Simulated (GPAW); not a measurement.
## NbW in GPAW: convergence with bands over the usual count

Input of the first run (bands over the usual count 0.72); the others differ in this setting and in those tied to it:

run.py

```python
from ase.dft.bandgap import bandgap
from ase.io import read, write
from ase.units import GPa
from gpaw import GPAW, PW

atoms = read('POSCAR')

calc = GPAW(mode=PW(600),
            xc='LDA',
            kpts={'size': (9, 9, 9), 'gamma': True},
            occupations={'name': 'fermi-dirac', 'width': 0.05},
            nbands=19,
            convergence={'density': 1e-05, 'energy': 1e-05},
            maxiter=100,
            txt='gpaw.txt')
atoms.calc = calc
energy = atoms.get_potential_energy()
forces = atoms.get_forces()
stress = atoms.get_stress()
calc.write('gs.gpw')
write('result.traj', atoms)
print(f'Energy: {energy:.6f} eV')
print('Forces (eV/A):')
print(forces.round(4))
print('Stress (GPa):', (stress / GPa).round(3))
print('Fermi level:', round(calc.get_fermi_level(), 4), 'eV')
print(f'Gap: {bandgap(calc)[0]:.4f} eV, direct: {bandgap(calc, direct=True)[0]:.4f} eV')
```

Contents of POSCAR:

```
NbW
1.0
    0.0000000000      2.6732835600      2.6732835600
    2.6732835600      0.0000000000      2.6732835600
    2.6732835600      2.6732835600      0.0000000000
Nb W
1 1
Direct
    0.0000000000      0.0000000000      0.0000000000
    0.5000000000      0.5000000000      0.5000000000
```

Potentials or basis: the program's PAW data sets (release 1.2.1) made for this functional, pw.

Run with:

```bash
$ OMP_NUM_THREADS=1 python run.py
```

The cell was built by a generator and needn't be a form met in nature.

Hardware: 1 thread of Arm Neoverse V1 (shared host).

```csv
bands over the usual count,"energy less the tightest run, at zero smearing (meV/atom)",SCF cycles,CPU time (s),peak memory (GiB)
0.72,0.00,10,24,0.17
0.8,0.00,10,27,0.18
0.9,0.00,10,31,0.18
1,0.00,10,33,0.18
1.3,0.00,10,43,0.19
1.7,0.00,10,52,0.19
2.5,0.00,10,78,0.21
```

Against the tightest run, the energy stays within 1 meV/atom from 0.72 on. The tightest run that finished is the yardstick and may itself not be fully converged.

The run has no spin-orbit coupling, so splittings on W are missing.
